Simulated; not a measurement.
In₂Ag₂GeSe₆ — quadrupolar parameters

The cell is a COD entry, its atoms then relaxed with PBE in this cell.

Space group Cc (No. 9); a = 12.6920, b = 7.4920, c = 12.6440 Å, β = 109.50°.

```
site  Wyckoff  site symmetry       x       y       z
 In1       4a              1  0.2282  0.0629  0.2637
 In3       4a              1  0.4138  0.0999  0.0651
 Ag5       4a              1  0.5945  0.2132  0.4254
 Ag7       4a              1  0.8868  0.0916  0.2487
  Ge       4a              1  0.6641  0.2617  0.0038
Se11       4a              1  0.0801  0.0054  0.0613
Se13       4a              1  0.5817  0.7718  0.3085
Se15       4a              1  0.2820  0.2397  0.8753
Se17       4a              1  0.6240  0.0117  0.0977
Se19       4a              1  0.4042  0.2404  0.2519
Se21       4a              1  0.3585  0.7553  0.0434
```

One atom of each set is listed; the run and its k-mesh use a cell of 22 atoms with edges of 7.37, 7.37, 12.64 Å.

All values are calculated (DFT, PBE, plane waves and PAW, scalar-relativistic, 420 eV cutoff, Γ-centred 3×3×2 k-points, Fermi–Dirac smearing 0.02 eV), not measured.

C_Q = eQV_zz/h, which is 24.18 MHz for Q = 1 b and V_zz = 10²¹ V/m²; η = (V_xx − V_yy)/V_zz.

115In: I = 9/2, Q = 772.0 mb; ⁷³Ge: I = 9/2, Q = -196.0 mb. Nuclear quadrupole moments: year-2017 set (Pyykkö).

Question: What field gradients does the calculation give at each kind of site?

Answer: 

| site | atoms | first shell | V_zz (10²¹ V/m²) | η | C_Q (MHz) |
| --- | --- | --- | --- | --- | --- |
| In1 | 2 | 4 Se at 2.63–2.66 Å | 4.82 | 0.72 | 89.9 |
| In3 | 2 | 4 Se at 2.63–2.67 Å | 6.52 | 0.25 | 122 |
| Ag5 | 2 | 4 Se at 2.67–2.76 Å | 2.43 | 0.82 | – |
| Ag7 | 2 | 4 Se at 2.64–2.78 Å; also 1 Se at 3.30 Å | -3.90 | 0.67 | – |
| Ge | 2 | 4 Se at 2.35–2.36 Å | -1.25 | 0.78 | 5.94 |
| Se11 | 2 | 1 Ge at 2.35 Å, 1 In at 2.66 Å, 1 Ag at 2.76 Å | -24.9 | 0.82 | – |
| Se13 | 2 | 1 Ge at 2.35 Å, 1 In at 2.63 Å, 1 Ag at 2.69 Å | -25.2 | 0.67 | – |
| Se15 | 2 | 2 In at 2.64 Å, 2 Ag at 2.68–2.71 Å | -13.51 | 0.71 | – |
| Se17 | 2 | 1 Ge at 2.36 Å, 1 In at 2.64 Å, 1 Ag at 2.68 Å; also 1 Ag at 3.30 Å | -22.2 | 0.75 | – |
| Se19 | 2 | 2 In at 2.63–2.65 Å, 2 Ag at 2.64–2.67 Å | -19.70 | 0.07 | – |
| Se21 | 2 | 1 Ge at 2.35 Å, 1 In at 2.67 Å, 1 Ag at 2.78 Å | 23.9 | 0.93 | – |

Ag, Se have no stable isotope with a ground-state quadrupole moment in the table, so no C_Q is given.

Without spin–orbit coupling (the program notes it for Ag and In) the gradients can shift by some per cent, and by up to a factor of two, as the program warns. With a gap of 0.4 eV on this mesh, the gradients can still move by some per cent as the k-mesh gets denser. Where η is near 1 the sign of V_zz means little.

Run time: the run behind this (22 atoms in its input) took 17 min of wall time on 4 threads of AMD EPYC 7R43 (Zen 3). The command was `dft run input.yaml --threads 4 --pin off --max-ram 8192MiB --backend cpu --events-out ev --progress --plain --runs-dir out`. The host was shared, so the time is rough. The program was a development build.
